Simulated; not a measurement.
# Vibrational response of PrO

Theory: DFT PBE, scalar-relativistic, plane waves, PAW, and for the lanthanide a 4f-in-core norm-conserving potential. Settings: 660 eV plane-wave cutoff, Γ-centred 18×18×18 mesh, Fermi-Dirac smearing of 0.15 eV. No spin polarisation. Phonons by linear response, acoustic sum rule imposed.

Relaxed structure:
```yaml
crystal:
  lattice:
    - [0.00000, 2.55239, 2.55239]
    - [2.55239, 0.00000, 2.55239]
    - [2.55239, 2.55239, 0.00000]
  atoms:
    - { symbol: Pr, position: [0.50000, 0.50000, 0.50000] }
    - { symbol: O, position: [0.00000, 0.00000, 0.00000] }
```

The cell was found from a structure generator's guess, not taken from experiment. In a metal, frequencies depend on the k mesh and the smearing, soft modes most.

Question: Is this structure stable against zone-centre distortions?

Answer: Yes, at Γ: no optical mode is imaginary. Strains and other wave vectors aren't tested by this run.

Question: List the optical modes at Γ (i marks imaginary ones).

Answer:
```
frequency (cm⁻¹)  degeneracy
             342           3
```

The lanthanide is trivalent by construction, without f bands, f moments or other valences.

Time and hardware: the PBE phonon run behind this took 3.5 min of wall time on one thread of Intel Xeon at 2.5 GHz (Skylake/Cascade Lake), with a peak memory of 1.2 GiB. Launch command: `dft run input.yaml --threads 1 --pin off --max-ram 2560MiB --backend cpu --events-out ev --progress --plain --runs-dir out`. The host was shared, so the time is rough. The program was a development build.
